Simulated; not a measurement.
**Is this ZrH structure a true minimum?**

The cell was found from a structure generator's guess, not taken from experiment.

Theory: DFT PBE, scalar-relativistic, plane waves, PAW. Settings: cutoff 420 eV, Γ-centred mesh 20×20×20 on the computed 2-atom cell, Gaussian smearing of 0.10 eV; no spin polarisation.

The cell below (2 atoms, space group Fm-3m (No. 225)) is relaxed within its symmetry.

```xyz
2
Lattice="0.0000 2.2979 2.2979 2.2979 0.0000 2.2979 2.2979 2.2979 0.0000" Properties=species:S:1:pos:R:3 pbc="T T T"
Zr    0.0000    0.0000    0.0000
H     2.2979    2.2979    2.2979
```

For the test a repeat of it with 8 atoms (edges 3.25, 5.63, 5.63 Å) was strained at random (σ = 1.5 % a component), the atoms were moved at random (σ = 0.10 Å), and all was relaxed again on a coarse 6×4×4 mesh (in the run’s order of axes) with 0.20 eV smearing, with no symmetry imposed.

Problem. Does it come back?

Solution. It doesn't return. The energy falls by 45 meV/atom on that mesh, the volume changes by 0.8 %, and the end has space group C2/m (No. 12) at a loose tolerance. Relaxed again on an 18×18×10 mesh with 0.10 eV smearing, the new structure lies 41 meV/atom below the first (mesh in the axes of the run's cell; the cell below is made exact in the group named). Space group C2/m (No. 12), monoclinic, a = 6.139 Å, b = 3.041 Å, c = 6.026 Å, β = 119.6°. Around Zr on its first site lie 4 H at 2.21 Å and 4 Zr at 3.01–3.04 Å; Zr on its second site is surrounded by 6 H at 2.16–2.19 Å and 4 Zr at 3.01–3.04 Å; H has 5 Zr at 2.16–2.21 Å.

```cif
data_structure
_symmetry_space_group_name_H-M 'P 1'
_symmetry_Int_Tables_number 1
_cell_length_a 3.4254
_cell_length_b 3.4254
_cell_length_c 6.0263
_cell_angle_alpha 116.282
_cell_angle_beta 116.282
_cell_angle_gamma 52.712
_cell_volume 48.91
loop_
_atom_site_label
_atom_site_type_symbol
_atom_site_fract_x
_atom_site_fract_y
_atom_site_fract_z
_atom_site_occupancy
Zr1 Zr 0.00000 0.00000 0.50000 1
Zr2 Zr 0.00000 0.00000 0.00000 1
H1 H 0.59486 0.59486 0.79937 1
H2 H 0.40514 0.40514 0.20063 1
```

Wall times, where recorded: PBE single point (8 atoms), 3.5 s; PBE cell relaxation (3 runs, 2 to 8 atoms), 14 s to 3.2 min each. They ran on one thread of Arm Neoverse V2. Launch command: `dft run input.yaml --threads 1 --pin off --max-ram 2560MiB --backend cpu --events-out ev --progress --plain --runs-dir out`. The times give a sense of scale, and aren't a controlled comparison. The hosts were shared, and the program was a development build.
